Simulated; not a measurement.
AlGaN2 as one 4-atom ordering (R3m) on the zincblende lattice, relaxed with r2SCAN in a PAW code. Space group R3m (No. 160), trigonal; a = 3.135 Å, c = 15.360 Å in the conventional setting, 10.90 Å³ an atom. Al has 4 N at 1.88–1.91 Å; Ga has 4 N at 1.93–1.96 Å; N has 3 Al at 1.91 Å and 1 Ga at 1.96 Å; N has 1 Al at 1.88 Å and 3 Ga at 1.93 Å.

The axes x, y and z are those of this cell:
```xyz
4
Lattice="1.5677 0.9051 5.1202 -1.5677 0.9051 5.1202 0.0000 -1.8103 5.1202" Properties=species:S:1:pos:R:3 pbc="T T T"
Al    1.5677    0.9051    5.1241
Ga    0.0000    0.0000    7.6771
N     0.0000    0.0000    5.7194
N     0.0000    0.0000   13.4804
```

Unstrained: The PBE gap is direct at Γ: 2.713 eV. The r2SCAN gap is direct at Γ: 3.214 eV. HSE06 gives a direct gap of 4.008 eV at Γ. Meshes: PBE 10×10×10, r2SCAN 10×10×10, HSE06 6×6×6. Strains are changes of length per length. After each strain the atoms were relaxed again with r2SCAN within the symmetry that the strain leaves, so tilts or polar shifts that break it weren't tested; points keep the names that they have in the unstrained zone. Simulation only: spin-unpolarised, and no claim that this is the phase found in nature.

Question: Apply isotropic +5.94 % on every length. How far does the gap move, against the unstrained cell?

Answer: PBE: the gap goes from 2.713 to 1.538 eV (-1.175 eV); with r2SCAN the top three valence levels at Γ, grouped 2+1 from the top over 179 meV, become 2+1 over 104 meV. r2SCAN: the gap goes from 3.214 to 1.972 eV (-1.242 eV). HSE06: the gap goes from 4.008 to 2.663 eV (-1.345 eV). The r2SCAN energy rises by 184.0 meV an atom.

Question: Apply biaxial +2.26 % in x and y, z held. How far does the gap move, against the unstrained cell?

Answer: PBE: the gap goes from 2.713 to 2.436 eV (-0.277 eV); with r2SCAN the top three valence levels at Γ, grouped 2+1 from the top over 179 meV, become 1+2 over 2 meV. r2SCAN: the gap goes from 3.214 to 2.927 eV (-0.287 eV). HSE06: the gap goes from 4.008 to 3.697 eV (-0.311 eV). The r2SCAN energy rises by 17.4 meV an atom.

The splittings at Γ are without spin-orbit coupling, which regroups them where it is of like size or larger.

Time and hardware: 12 timed runs behind this (inputs of 4 atoms) needed 3.1 s to 2.4 min of wall time each (median 21 s), on 2 to 4 threads (processor not recorded). Among them: PBE single point (2 runs), 3.1 to 3.8 s each on 4 threads; PBE band structure, 8.4 s on 2 threads; r2SCAN single point (3 runs), 6.7 to 13 s each on 2 to 4 threads; r2SCAN relaxation, 29 s on 2 threads; PBE relaxation, 56 s on 2 threads; HSE06 single point (3 runs), 67 s to 2.4 min each on 2 to 4 threads. Each time covers all that its run computed. The program was a development build.
